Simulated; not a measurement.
## One structure, 3 elements: W3F, W3Cl, W3Br

Plane-wave DFT with scalar-relativistic PAW potentials, cutoff 420 eV, Γ-centred meshes chosen by cell and gap, Gaussian smearing with energies taken to zero width. Every cell was relaxed (cell and atoms) in a run of its own, within the symmetry of its start. Functional: PBE.

All members share space group Pm-3m and the same sites; only the element on one set of sites changes (F, Cl, Br). Members needn't be the stable form of their composition. Energies over the elements, where given, are against the elements' standard states in the same functional (H₂, N₂, O₂ and halogens uncorrected, Hg as a solid). The first member:

Space group Pm-3m (No. 221). a = 4.152 Å, b = 4.152 Å, c = 4.152 Å, α = 90.00°, β = 90.00°, γ = 90.00°
```
atom site symmetry x y z
   W    3d    4/mm.m  0.5000  0.0000  0.0000
   F    1a m-3m  0.0000  0.0000  0.0000
```

Question: How do size, gap and binding change down the group?

Answer:
```tsv
compound	V (Å³/atom)	a (Å)	energy over elements (eV/atom)
W3F	17.89	4.152	1.996
W3Cl	21.16	4.390	2.568
W3Br	24.63	4.619	3.382
```

Over the series the volume grows at each step down the group; all are metallic on the mesh; none is bound against its elements in this structure, and F comes closest.

Spin-orbit coupling is left out, which matters for the bands of heavy elements. Spin polarisation was left out, and a magnetic state may lie lower.

Run times: 7 timed runs behind this needed 3.5 to 35 s of wall time each (median 11 s), on one thread of Intel Xeon 6975P-C (Granite Rapids) or Intel Xeon Platinum 8259CL (Skylake/Cascade Lake), where recorded. Launch command of the longest: `dft run input.yaml --threads 1 --pin off --max-ram 2560MiB --backend cpu --events-out ev --progress --plain --runs-dir out`. Some hosts were shared with other jobs. The program was a development build.
